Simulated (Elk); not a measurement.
**Core levels through a slab: La (0001), 3 layers**

The slab, cut from the hcp crystal, was relaxed on PAW files and then solved with all electrons (bulk row: 11×11×6 mesh):

```
La
1.0
     3.77972    0.00000    0.00000
    -1.88986    3.27334    0.00000
     0.00000    0.00000   19.10310
La
3
Direct
  0.00000 0.00000 0.34372
  0.33333 0.66667 0.50000
  0.00000 0.00000 0.65628
```

Level of theory: DFT with PBE, scalar-relativistic, in Elk 11.2.3 (with local patches); a Γ-centred 11×11×1 k mesh, Fermi–Dirac smearing of 0.1 eV, R·Kmax = 7, lmax = 8, sphere radii La 2.79 bohr, no spin polarisation. all-electron APW+lo with Dirac cores.

Spin–orbit coupling is left out of the bands (the Dirac cores keep it), which matters for the heavy atoms. The cell is 1×1, so reconstructions are forbidden, and in slabs of four or five layers the relaxations can be far larger than at a real surface. Elk's basis wasn't converged run by run.

Kohn–Sham La 3d5/2 levels count as depth below the Fermi level.

| atom | height (Å) | level (eV) | sphere charge (e) |
| --- | --- | --- | --- |
| La1 | 0.00 | 807.23 | 54.563 |
| La2 | 2.99 | 806.70 | 54.608 |
| bulk | – | 806.88 | 54.591 |

Task: What work function follows from the Coulomb potential in the vacuum?

Result: 3.15 eV.

Task: With half a 3d5/2 hole on the outer or on the middle atom of every cell, what is the shift of the outer atom?

Result: -0.06 eV (transition-state eigenvalues; 824.83 against 824.89 eV), where the ground-state levels alone give +0.53 eV. The difference, -0.59 eV, is the final state's part, for a whole layer of holes. The hole is shared by both spins, which puts the absolute values above those of a spin-polarised hole, and the one-sided hole has no dipole correction.

Cost: 4 timed runs behind this (inputs of 2 to 3 atoms) needed 12 s to 3.1 min of wall time each, on 2 threads of Arm Neoverse V1. Launch command: `OMP_NUM_THREADS=2 elk`. The hosts were shared with other jobs.
